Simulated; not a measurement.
# CdCl2: the cell at several levels of theory, part 3 of 3

Plane waves. Earlier steps stand in the parts before.

### Step 4. PBE-D4: cell and atoms

File input.yaml:

```yaml
crystal:
  lattice:
    - [1.9280598899, 1.1131658964, 5.8593827299]
    - [-1.9280598899, 1.1131658964, 5.8593827299]
    - [0.0, -2.2263317929, 5.8593827299]
  atoms:
    - { symbol: Cd, position: [0.0, 0.0, 0.0] }
    - { symbol: Cl, position: [0.2513097432, 0.2513097432, 0.2513097432] }
    - { symbol: Cl, position: [0.7486902568, 0.7486902568, 0.7486902568] }
kpoints:
  mp_grid: { grid: [8, 8, 8] }
hamiltonian:
  xc: pbe
  dispersion: d4
scf:
  occupations: { method: fermi_dirac, width: 0.02 }
relax:
  f_tol: 0.005
  cell: {}
```

Run with:

```console
dft run input.yaml --threads 2 --pin off --max-ram 2211MiB --backend cpu --events-out ev --progress --plain --runs-dir out
```

Standard output:

```text
Warning: RAYON_NUM_THREADS=2 ignored (pool sized by the plan → 2); use --threads N
basis.fft_grid_basis auto: the FFT boxes are laid along the combinations [[1, 0, -1], [0, 1, -1], [0, 0, 1]] of the cell's own vectors, 3.856, 3.856 and 6.268 Å long. The dense box has 27×27×45 points. Along the cell's own vectors, as sized, it would have 45×45×45, 2.78 times as many. Of the 12 symmetry operations that the crystal satisfies within crystal.symmetry.tolerance (time reversal apart; of a slab, those that keep its plane) the dense box along the cell's own vectors carries 12, and the one as laid loses 8 of those. basis.fft_grid_basis: typed keeps the cell's own vectors: state it where this run's energies or levels are differenced outside the engine with another run's, or held beside a run that keeps those vectors.
Engine: dft, x86_64-unknown-linux-gnu
Pseudopotentials: kind: paw
Pseudopotential: Cd, paw, valence charge 20, recommended cutoff 420 eV (normal), Cd.paw
Pseudopotential: Cl, paw, valence charge 7, recommended cutoff 420 eV (normal), Cl.paw
Functional definition: PBE
  parameter kappa = 0.804
  parameter beta = 0.06672455060314922
  exchange = pbe_x(kappa = kappa, mu = beta*pi^2/3)
  correlation = pbe_c(beta = beta)
Crystal: 3 atoms, lattice volume = 75.454 Å³
Basis set: ecut = 420 eV, 1471 PW (Γ), FFT grids on a1−a3, a2−a3, a3, exchange–correlation on 54×54×90 points (8 copies of the dense FFT grid, shifted against one another)
Bands: 21, of which v1, the nominal top of the filled ones, is band 17 counted from 1 (16 counted from 0)
Symmetry: 12 space group operations
Space group: R-3m (ITA 166), of the structure as read, at distance tolerance 4.2e-5 Å
k-points: 65 of 512
Non-local potential: Cd, projectors of the file, l = 0: 3, l = 1: 2, l = 2: 2, l = 3: 1
Non-local potential: Cl, projectors of the file, l = 0: 2, l = 1: 2, l = 2: 2
PAW form: soft (Blöchl's): semilocal exchange-correlation on the pseudo side does not see the compensation charge
PAW one-centre angular grid: Cd, 590 points (default); XC on 64 Gauss nodes
PAW one-centre angular grid: Cl, 110 points (default); XC on 64 Gauss nodes
Initial density: superposition of atomic densities (neutral atoms: chi_scale 0, normalization atom), corrected by the library's trained network
Initial wavefunctions: pseudopotential atomic-orbital guess
Functional: x = pbe(κ = 0.804, μ = 0.2195149727645171), c = pbe(β = 0.06672455060314922)
SCF iter   1: F=—  HF=-10417.447560 eV  |F-HF|=—  |Δ(HF+E_count)|=         —  Δρ=3.78e-4  dr2=5.76e-5  ethr=1.77e-3  ⟨swp⟩=6.1  Hψ=6350  notcnv=0
preconditioner: auto → Resta (q_TF=auto, 2.389 Å⁻¹)  ε∞=4.0  [insulator: Δε(μ)=3.459 eV  Ē_g=12.690 eV  σ=0.020 eV  W_gap=1.00  n_scr=22 (ndim 8)  ℏωp=21.8 eV  f_vac=0.133  D(μ)=0.00/eV (n_scr^D=0)  ε∞_Penn≈4.0]
SCF iter   2: F=—  HF=-10417.448415 eV  |F-HF|=—  |Δ(HF+E_count)|=   8.55e-4  Δρ=2.51e-4  dr2=2.54e-5  ethr=1.70e-7  ⟨swp⟩=3.0  Hψ=3770  notcnv=0
SCF iter   3: F=—  HF=-10417.448431 eV  |F-HF|=—  |Δ(HF+E_count)|=   1.63e-5  Δρ=1.21e-4  dr2=4.27e-6  ethr=7.48e-8  ⟨swp⟩=2.0  Hψ=1751  notcnv=0
SCF iter   4: F=—  HF=-10417.448442 eV  |F-HF|=—  |Δ(HF+E_count)|=   1.15e-5  Δρ=1.66e-5  dr2=2.75e-7  ethr=1.26e-8  ⟨swp⟩=2.0  Hψ=2210  notcnv=0
iter 5 did not close the SCF: its close was put off for the readings that it lacked (scf_convergence_deferred on its scf_iter line)
SCF iter   5: F=-10417.448442 eV  HF=-10417.448442 eV  |F-HF|=1.70e-8  |Δ(HF+E_count)|=   3.55e-8  Δρ=6.27e-6  dr2=3.94e-8  ethr=8.10e-10  ⟨swp⟩=2.5  Hψ=1965  notcnv=0
SCF iter   6: F=-10417.448442 eV  HF=-10417.448442 eV  |F-HF|=2.01e-9  |Δ(HF+E_count)|=   2.80e-9  Δρ=2.63e-6  dr2=6.82e-9  ethr=1.16e-10  ⟨swp⟩=2.1  Hψ=4762  notcnv=0
SCF 1 converged in 6 iterations: F = -10417.448442 eV  dr2 = 6.82e-9
relax step   1: F+E_penalty+E_count = -10417.44844249 eV  Δ(F+E_penalty+E_count) = +0.000e0 eV  max|allowed force component| = 1.834e-3 eV/Å  Δτ_max = 0.0000 Å  P = +0.046 GPa  Ω = 75.454 Å³  (6 SCF iters, dr2 threshold 1.00e-7 eV, accepted)
Crystal: 3 atoms, lattice volume = 75.697 Å³
Basis set: ecut = 420 eV, 1483 PW (Γ), FFT grids on a1−a3, a2−a3, a3, exchange–correlation on 54×54×90 points (8 copies of the dense FFT grid, shifted against one another)
Initial density: handed on by an earlier stage of this run
Initial wavefunctions: those handed on with the density
iter 1 solved again at ethr=5.40e-7 eV; its pass at ethr=3.10e-3 eV (dr2=1.84e-4 eV) is discarded
SCF iter   1: F=—  HF=-10417.448475 eV  |F-HF|=—  |Δ(HF+E_count)|=         —  Δρ=2.87e-4  dr2=1.54e-4  ethr=5.40e-7  ⟨swp⟩=2.0  Hψ=7514  notcnv=0
preconditioner: auto → Resta (q_TF=auto, 2.388 Å⁻¹)  ε∞=3.9  [insulator: Δε(μ)=3.467 eV  Ē_g=12.686 eV  σ=0.020 eV  W_gap=1.00  n_scr=22 (ndim 8)  ℏωp=21.8 eV  f_vac=0.136  D(μ)=0.00/eV (n_scr^D=0)  ε∞_Penn≈3.9]
SCF iter   2: F=—  HF=-10417.448439 eV  |F-HF|=—  |Δ(HF+E_count)|=   3.62e-5  Δρ=1.22e-4  dr2=2.29e-5  ethr=4.54e-7  ⟨swp⟩=2.0  Hψ=1690  notcnv=0
SCF iter   3: F=—  HF=-10417.448432 eV  |F-HF|=—  |Δ(HF+E_count)|=   6.88e-6  Δρ=3.57e-5  dr2=1.91e-6  ethr=6.73e-8  ⟨swp⟩=2.0  Hψ=1716  notcnv=0
SCF iter   4: F=—  HF=-10417.448428 eV  |F-HF|=—  |Δ(HF+E_count)|=   4.66e-6  Δρ=1.72e-5  dr2=2.17e-7  ethr=5.61e-9  ⟨swp⟩=2.0  Hψ=2080  notcnv=0
SCF iter   5: F=—  HF=-10417.448428 eV  |F-HF|=—  |Δ(HF+E_count)|=   3.88e-8  Δρ=4.73e-6  dr2=1.80e-8  ethr=6.38e-10  ⟨swp⟩=2.1  Hψ=2309  notcnv=0
SCF iter   6: F=-10417.448428 eV  HF=-10417.448428 eV  |F-HF|=1.82e-9  |Δ(HF+E_count)|=   3.34e-8  Δρ=1.12e-6  dr2=7.86e-10  ethr=1.85e-11  ⟨swp⟩=4.0  Hψ=4577  notcnv=0
SCF 2 converged in 6 iterations: F = -10417.448428 eV  dr2 = 7.86e-10
relax step   2: F+E_penalty+E_count = -10417.44842774 eV  Δ(F+E_penalty+E_count) = +1.475e-5 eV  max|allowed force component| = 8.037e-3 eV/Å  Δτ_max = 0.0048 Å  P = +0.019 GPa  Ω = 75.697 Å³  energy of the carried Pulay correction = -4.012e-5 eV  (6 SCF iters, dr2 threshold 6.30e-9 eV, accepted)
Crystal: 3 atoms, lattice volume = 75.701 Å³
iter 1 solved again at ethr=1.73e-8 eV; its pass at ethr=3.10e-3 eV (dr2=5.89e-6 eV) is discarded
SCF iter   1: F=—  HF=-10417.448439 eV  |F-HF|=—  |Δ(HF+E_count)|=         —  Δρ=8.28e-5  dr2=6.77e-6  ethr=1.73e-8  ⟨swp⟩=2.1  Hψ=7274  notcnv=0
preconditioner: auto → Resta (q_TF=auto, 2.388 Å⁻¹)  ε∞=3.9  [insulator: Δε(μ)=3.457 eV  Ē_g=12.684 eV  σ=0.020 eV  W_gap=1.00  n_scr=22 (ndim 8)  ℏωp=21.8 eV  f_vac=0.135  D(μ)=0.00/eV (n_scr^D=0)  ε∞_Penn≈3.9]
SCF iter   2: F=—  HF=-10417.448438 eV  |F-HF|=—  |Δ(HF+E_count)|=   7.85e-7  Δρ=3.72e-5  dr2=1.14e-6  ethr=1.73e-8  ⟨swp⟩=2.0  Hψ=1734  notcnv=0
SCF iter   3: F=—  HF=-10417.448438 eV  |F-HF|=—  |Δ(HF+E_count)|=   2.35e-7  Δρ=9.33e-6  dr2=7.70e-8  ethr=3.36e-9  ⟨swp⟩=2.0  Hψ=1734  notcnv=0
SCF iter   4: F=—  HF=-10417.448438 eV  |F-HF|=—  |Δ(HF+E_count)|=   1.20e-8  Δρ=3.09e-6  dr2=6.62e-9  ethr=2.26e-10  ⟨swp⟩=2.5  Hψ=2074  notcnv=0
SCF iter   5: F=-10417.448438 eV  HF=-10417.448438 eV  |F-HF|=3.64e-10  |Δ(HF+E_count)|=   1.92e-9  Δρ=1.34e-6  dr2=1.03e-9  ethr=1.87e-11  ⟨swp⟩=4.0  Hψ=4550  notcnv=0
SCF 3 converged in 5 iterations: F = -10417.448438 eV  dr2 = 1.03e-9
relax step   3: F+E_penalty+E_count = -10417.44843786 eV  Δ(F+E_penalty+E_count) = -1.012e-5 eV  max|allowed force component| = 3.779e-3 eV/Å  Δτ_max = 0.0017 Å  P = -0.028 GPa  Ω = 75.701 Å³  energy of the carried Pulay correction = -4.087e-5 eV  (5 SCF iters, dr2 threshold 6.35e-9 eV, accepted)
Initial wavefunctions: pseudopotential atomic-orbital guess (no wavefunctions were taken with the density)
iter 1 solved again at ethr=2.18e-7 eV; its pass at ethr=3.10e-3 eV (dr2=7.41e-5 eV) is discarded
SCF iter   1: F=—  HF=-10417.448465 eV  |F-HF|=—  |Δ(HF+E_count)|=         —  Δρ=9.09e-6  dr2=5.56e-9  ethr=2.18e-7  ⟨swp⟩=3.0  Hψ=9978  notcnv=0
eigensolver tolerance schedule: the retry pair's looser diagonalisation over-reported the residual by 13318.36 of it (diagonalisation noise at 14.63 of the residual, at the tolerance the schedule requests for it); recorded, not acted on — ethr = c·dr2/N_el stays at c = 1.0e-1
preconditioner: auto → Resta (q_TF=auto, 2.388 Å⁻¹)  ε∞=3.9  [insulator: Δε(μ)=3.458 eV  Ē_g=12.684 eV  σ=0.020 eV  W_gap=1.00  n_scr=22 (ndim 8)  ℏωp=21.8 eV  f_vac=0.135  D(μ)=0.00/eV (n_scr^D=0)  ε∞_Penn≈3.9]
SCF iter   2: F=—  HF=-10417.448480 eV  |F-HF|=—  |Δ(HF+E_count)|=   1.51e-5  Δρ=4.56e-6  dr2=1.77e-9  ethr=1.64e-11  ⟨swp⟩=3.0  Hψ=3295  notcnv=0
SCF iter   3: F=—  HF=-10417.448480 eV  |F-HF|=—  |Δ(HF+E_count)|=   3.90e-7  Δρ=8.53e-7  dr2=1.15e-10  ethr=5.21e-12  ⟨swp⟩=2.1  Hψ=1999  notcnv=0
SCF iter   4: F=-10417.448480 eV  HF=-10417.448480 eV  |F-HF|=7.82e-11  |Δ(HF+E_count)|=   1.01e-8  Δρ=1.49e-7  dr2=1.59e-11  ethr=1.00e-12  ⟨swp⟩=6.0  Hψ=6043  notcnv=0
SCF 4 converged in 4 iterations: F = -10417.448480 eV  dr2 = 1.59e-11
relax step   4: F+E_penalty+E_count = -10417.44848049 eV  Δ(F+E_penalty+E_count) = -4.263e-5 eV  max|allowed force component| = 3.786e-3 eV/Å  Δτ_max = 0.0000 Å  P = -0.028 GPa  Ω = 75.701 Å³  stress off target by 3.69e-2 GPa  SCF on the basis re-selected at this cell (its energy is not comparable with the rows above)  (4 SCF iters)
basis re-selected at this cell: Δ(F+E_penalty+E_count) = -4.263e-5 eV, ΔP = -0.000 GPa vs the last step (what re-selecting the basis moved, of the pressure what is left beyond the Pulay correction that the steps carried, after the strain that the cell walked since its last selection, with what the two solves' SCF thresholds leave and, on support functions, any second-order correction that the steps lacked; it is no measure of the basis error at this ecutwfc). This SCF's stress stands 3.69e-2 GPa from its target on what of the cell is left free (relax.cell.stress_tol is 5.00e-2 GPa) and its largest allowed force component is 3.79e-3 eV/Å (relax.f_tol is 5.00e-3 eV/Å): within both
SCF converged after 4 iterations
Free energy (F): -10417.448480 eV
Harris-Foulkes:  -10417.448480 eV  (|F-HF|=7.82e-11)
Internal energy: -10417.448480 eV  (E = F + TS)
E sigma→0 (E₀):  -10417.448480 eV
Fermi energy:    5.495105 eV
--- Per-component energies (eV) ---
  E_band       = -572.546008
  E_kinetic    = 826.515463
  E_local      = -5044.299148  (includes V_loc(G=0)·N_el)
  E_nonlocal   = 92.518566
  E_hartree    = 2276.933432
  E_xc         = -390.021347
  E_vxc        = -464.378983  (∫ρ·V_xc dr)
  E_paw        = -5403.663437  (= ΣΔE_a)
  E_vpaw       = -536.769013  (= ΣTr[D̂ρ^β])
  E_aug_tail   = 0.000194  (compensation charges beyond the density's cutoff)
  E_ewald      = -2774.713272
  E_disp       = -0.718931  (pairwise vdW)
  E_smearing   = -0.000000  (= −TS)
  E_closure    = 0.000000  (closes the sum)
  Σ components = -10417.448480   (vs F -10417.448480, Δ=0.00e0)
--- Forces (eV/Å), atoms counted from 1 ---
  atom   1  Cd    -0.00000000     0.00000000    -0.00000000
  atom   2  Cl     0.00000000    -0.00000000     0.00378600
  atom   3  Cl    -0.00000000     0.00000000    -0.00378600
  max |Σ_I F_I| component: 4.34e-19 eV/Å
--- Stress (GPa, compression-positive) ---
       -0.036861       0.000000      -0.000000
        0.000000      -0.036861      -0.000000
       -0.000000      -0.000000      -0.010175
  P = ⅓ Tr σ = -0.0280 GPa (-0.280 kbar)
--- Relaxed structure (3 steps of the walk, 3 accepted, 1 SCFs on fresh bases) ---
  F+E_penalty+E_count = -10417.44848049 eV   max|allowed force component| = 3.786e-3 eV/Å   (the final SCF, on the basis selected at the relaxed cell)
  cell:  # Å, volume = 75.7014 Å³
    - [1.9295071973662459, 1.1140014997860266, 5.869761843942895]
    - [-1.9295071973662459, 1.1140014997860266, 5.869761843942895]
    - [-1.9023227684489986e-33, -2.2280029996221415, 5.8697618439333885]
  atoms:
    - { symbol: Cd, position: [-2.467159022197605e-20, -2.4671590221976053e-20, -2.4671590221421962e-20] }
    - { symbol: Cl, position: [0.251482730243895, 0.251482730243895, 0.25148273024389495] }
    - { symbol: Cl, position: [0.7485172697561053, 0.7485172697561053, 0.7485172697561052] }
```

Wall time 20 s (2 threads of Intel Xeon at 2.50GHz (Skylake/Cascade Lake), shared host); peak memory 0.43 GiB.

Step by step:

```
step  energy change (meV/atom)  largest force (eV/Å)  pressure (GPa)  volume (Å³/atom)
   1                       0.0                0.0018            0.05            25.151
   2                       0.0                0.0080            0.02            25.232
   3                       0.0                0.0038           -0.03            25.234
   4                       0.0                0.0038           -0.03            25.234
```

The table lists every geometry solved, with passes on a fresh basis, whose energies don't compare exactly with the rows above.

|  | before | after | change |
| --- | --- | --- | --- |
| a (Å) | 3.856 | 3.859 | +0.08 % |
| c (Å) | 17.578 | 17.609 | +0.18 % |
| volume (Å³/atom) | 25.151 | 25.234 | +0.33 % |
| shortest distance (Å) | 2.652 | 2.654 | +0.04 % |
| space group | R-3m | R-3m | same |

### Step 5. Results

What follows sums up all 3 parts.

```
       level  a (Å)   c (Å)  volume (Å³/atom)  space group  SCF geometries
  PBE-D3(BJ)  3.856  17.578            25.151         R-3m               9
r2SCAN+rVV10  3.832  17.471            24.688         R-3m               5
      PBE-D4  3.859  17.609            25.234         R-3m               4
```

The first relaxation changed the volume by +20.5 % from the start. The volume runs from r2SCAN+rVV10 (least) to PBE-D4 (most), a spread of 2.2 %, or 0.7 % in length if all axes shared it alike.
